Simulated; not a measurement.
**Ca3PN at 4.2 GPa (stress–strain coefficients): relaxed-ion elastic tensor**

Method: DFT PBE, scalar-relativistic, plane waves, PAW. Plane waves to 420 eV; Γ-centred k mesh 6×6×6; fixed occupations. No spin polarisation.

The cell is fixed (symmetry leaves no force on the atoms) and stands under 4.2 GPa:
```xyz
5
Lattice="4.6278 0.0000 0.0000 0.0000 4.6278 0.0000 0.0000 0.0000 4.6278" Properties=species:S:1:pos:R:3 pbc="T T T"
P     0.0000    0.0000    0.0000
N     2.3139    2.3139    2.3139
Ca    2.3139    2.3139    0.0000
Ca    2.3139    0.0000    2.3139
Ca    0.0000    2.3139    2.3139
```

The cell is the ideal cubic antiperovskite prototype; whether it is the stable structure of this composition wasn't checked. The bands were filled as in an insulator; under compression the gap may have closed between mesh points.

Question: Give the relaxed-ion elastic constants (GPa, Voigt order xx yy zz yz xz xy, on the axes of the cell above).

Answer:
```
181.9  28.8  28.8   0.0   0.0   0.0
 28.8 181.9  28.8   0.0   0.0   0.0
 28.8  28.8 181.9   0.0   0.0   0.0
  0.0   0.0   0.0  51.9   0.0   0.0
  0.0   0.0   0.0   0.0  51.9   0.0
  0.0   0.0   0.0   0.0   0.0  51.9
```

Question: Is the crystal stable against homogeneous strain?

Answer: Yes: the least eigenvalue of the tensor is 51.9 GPa.

Question: And the moduli of a polycrystal (Hill averages)?

Answer: B = 80 GPa, G = 61 GPa, E = 145 GPa, ν = 0.20.

The PBE elastic-constant run behind this (5 atoms in its input) took 57 s (wall time) on one thread (processor not recorded). Launch command: `dft run input.yaml --threads 1 --pin off --max-ram 1228MiB --backend cpu --events-out ev --progress --plain --runs-dir out`. The program was a development build.
